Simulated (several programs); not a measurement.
**Many methods on one cell: BTe (GaSe-type monolayer)**

BTe (GaSe-type monolayer), relaxed with r2SCAN in the unnamed code, was computed with several methods. The sheet's in-plane cell has a = 3.556 Å, b = 3.556 Å (γ = 120.0°), and its outermost atoms lie 3.81 Å apart along the normal. B is surrounded by 1 B at 1.71 Å and 3 Te at 2.31 Å; Te is surrounded by 3 B at 2.31 Å. The cell comes from a prototype generator: it can be a known phase or a hypothetical one. Spin polarisation is off.

```
CELL_PARAMETERS angstrom
3.55605 0.00000 0.00000
-1.77803 3.07963 0.00000
0.00000 0.00000 30.88053
ATOMIC_POSITIONS crystal
B 0.33333 0.66667 0.38393
B 0.33333 0.66667 0.32849
Te 0.66667 0.33333 0.41787
Te 0.66667 0.33333 0.29456
```
The sheet repeats along a and b alone.

Gaps and times are for a single point on this cell. Times are rough, from shared hosts (Arm Neoverse V1; Intel Xeon Platinum 8259CL CPU @ 2.50GHz), and each method has its own mesh and cell size. PM6 (MOPAC), PM7 (MOPAC), GFN1-xTB (tblite), GFN2-xTB (tblite) treat a cluster of cells at its zone centre, which samples few k points: where these miss a band edge, the gap comes out too large for that reason alone. Gaps from k meshes are read at a limited set of points (mesh, symmetry points, PBE's band edges), so each method's own least gap may be somewhat smaller. xTB and the PM methods were fitted mostly to molecules, and can miss a solid's gap by electronvolts. Minimal bases can be far off for gaps. Times of the plane-wave rungs are withheld (a dash), since they come from other jobs, hosts and meshes; the meshes of hybrids and Hartree-Fock don't converge their gaps to the digits shown. GLLB-SC's gap includes the derivative discontinuity. d marks a direct gap, i an indirect one (no mark: not told apart), a dash a value that wasn't computed or didn't pass its checks.

```json
{"method": "PM6 (MOPAC)", "kind": "semi-empirical", "gap (eV)": "4.18", "atoms computed": "cluster", "processor time": "–"}
{"method": "PM7 (MOPAC)", "kind": "semi-empirical", "gap (eV)": "7.37", "atoms computed": "cluster", "processor time": "–"}
{"method": "GFN1-xTB (tblite)", "kind": "tight binding", "gap (eV)": "2.92", "atoms computed": "cluster", "processor time": "–"}
{"method": "GFN2-xTB (tblite)", "kind": "tight binding", "gap (eV)": "2.08", "atoms computed": "cluster", "processor time": "–"}
{"method": "light PBE (260 eV, its own mesh)", "kind": "light plane-wave", "gap (eV)": "1.54 i", "atoms computed": "4", "processor time": "5.5 s"}
{"method": "PBE/single zeta (GPAW)", "kind": "small basis", "gap (eV)": "2.48 i", "atoms computed": "4", "processor time": "–"}
{"method": "PBE", "kind": "semilocal", "gap (eV)": "1.55 i", "atoms computed": "4", "processor time": "–"}
{"method": "LDA", "kind": "semilocal", "gap (eV)": "1.51 i", "atoms computed": "4", "processor time": "–"}
{"method": "r2SCAN", "kind": "semilocal", "gap (eV)": "1.78 i", "atoms computed": "4", "processor time": "–"}
{"method": "GLLB-SC (GPAW)", "kind": "model potential", "gap (eV)": "2.27", "atoms computed": "4", "processor time": "–"}
{"method": "PBE+SOC", "kind": "semilocal", "gap (eV)": "1.24 i", "atoms computed": "4", "processor time": "–"}
{"method": "PBE0", "kind": "hybrid", "gap (eV)": "2.85 i", "atoms computed": "4", "processor time": "–"}
{"method": "HSE06", "kind": "hybrid", "gap (eV)": "2.18 i", "atoms computed": "4", "processor time": "–"}
{"method": "Hartree-Fock", "kind": "exact exchange", "gap (eV)": "7.19 d", "atoms computed": "4", "processor time": "–"}
```

Against HSE06 (2.18 eV) the nearest gap at the points sampled is that of GLLB-SC (GPAW) (+0.10 eV) and the farthest that of PM7 (MOPAC) (+5.20 eV). HSE06 is only a yardstick of convenience, and nearness to it can be luck.

Only the rows marked +SOC include spin-orbit coupling.
